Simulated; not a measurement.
What a trial cell of RbH₃ relaxes into

These are results of an electronic-structure code, DFT PBE, scalar-relativistic, plane waves, PAW, not measurements. Cutoff 420 eV, Γ-centred k mesh, Gaussian smearing, no spin polarisation in the final step.

RbH₃ was placed on the AlF3 structure type (R-3c, No. 167), with Rb in place of Al, H in place of F, at a guessed volume.

```yaml
crystal:
  lattice:
    - [2.81144, 1.62318, 4.73132]
    - [-2.81144, 1.62318, 4.73132]
    - [0.00000, -3.24637, 4.73132]
  atoms:
    - { symbol: Rb, position: [0.50000, 0.50000, 0.50000] }
    - { symbol: Rb, position: [0.00000, 0.00000, 0.00000] }
    - { symbol: H, position: [0.17750, 0.32250, 0.75000] }
    - { symbol: H, position: [0.75000, 0.17750, 0.32250] }
    - { symbol: H, position: [0.32250, 0.75000, 0.17750] }
    - { symbol: H, position: [0.82250, 0.67750, 0.25000] }
    - { symbol: H, position: [0.25000, 0.82250, 0.67750] }
    - { symbol: H, position: [0.67750, 0.25000, 0.82250] }
```

Cell and atoms relax at zero pressure; the relaxation can't lower the symmetry of the start. After a coarse first stage the cell is made exact in the group found at 0.06 Å.

Formation energies are uncorrected and refer to the elements' standard structures at the same level (H₂ as a molecule).

Q: Describe the relaxed structure.

A: It keeps R-3c (No. 167), but not the shape of the type it started on. Conventional cell: a = 6.103 Å, c = 11.065 Å. Rb is coordinated by 6 H at 2.86 Å and 6 H at 3.06 Å; H has 2 H at 1.26 Å.

```cif
data_structure
_symmetry_space_group_name_H-M 'R-3c:H'
_symmetry_Int_Tables_number 167
_cell_length_a 6.1029
_cell_length_b 6.1029
_cell_length_c 11.0651
_cell_angle_alpha 90.000
_cell_angle_beta 90.000
_cell_angle_gamma 120.000
_cell_volume 356.91
loop_
_atom_site_label
_atom_site_type_symbol
_atom_site_symmetry_multiplicity
_atom_site_Wyckoff_symbol
_atom_site_fract_x
_atom_site_fract_y
_atom_site_fract_z
_atom_site_occupancy
Rb1 Rb 6 b 0.33333 0.66667 0.16667 1
H1 H 18 e 0.45256 0.66667 0.41667 1
```

Q: What are its volume, energy, density and gap?

A: The volume per atom is 14.87 Å³. The density is 2.47 g/cm³. The energy over the elements is 0.78 eV/atom and the gap on the 12×12×12 mesh is 0 eV (a metal).

The final run used a 12×12×12 mesh on its 8-atom cell and 0.10 eV smearing. The k mesh leaves about 4 meV/atom of noise in metals. A structure relaxed within its symmetry needn't be a true minimum.

Cost: 3 runs of about 3.8 core-minutes in all, on Intel Xeon Platinum 8259CL (Skylake/Cascade Lake) (shared hosts).